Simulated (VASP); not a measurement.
Crystal: SrZrO3.

```xyz
5
Lattice="4.1230 0.0000 0.0000 0.0000 4.1230 0.0000 0.0000 0.0000 4.1230" Properties=species:S:1:pos:R:3 pbc="T T T"
Sr    0.0000    0.0000    0.0000
Zr    2.0615    2.0615    2.0615
O     2.0615    2.0615    0.0000
O     0.0000    2.0615    2.0615
O     2.0615    0.0000    2.0615
```

The cell was built by a generator and needn't be a form met in nature.

Base run:

| Item | Value |
| --- | --- |
| Program | VASP 6.6.1 |
| Functional | PBEsol |
| Potentials or basis | VASP PAW PBE potentials, release 64 (Sr_sv, Zr_sv, O) |
| Cutoff | 520 eV |
| k mesh | 8 × 8 × 8 |
| Occupations | gaussian, width 0.02 eV |
| Spin | no spin polarisation |

Its results: band gap on the k mesh 3.30 eV, indirect (least direct gap 3.57 eV); pressure 1.3 GPa.

Question: The run is repeated on the same cell with these changes: cutoff from 520 eV to 550 eV; dispersion from none to D4. What comes out?

Answer: Band gap on the k mesh 3.30 eV, indirect (least direct gap 3.57 eV); pressure 0.0 GPa.

Caveats: the PAW data sets were made with another functional, which shifts forces and pressure a little.

A k mesh can miss the band edges.

Of two timed runs behind this (inputs of 5 atoms), the shorter needed 42 s of wall time and the longer 53 s, on one MPI rank of Intel Xeon Platinum 8488C (Sapphire Rapids). Launch command: `mpirun -np 1 vasp_std > vasp.out`. The hosts were shared with other jobs, which can slow a run.
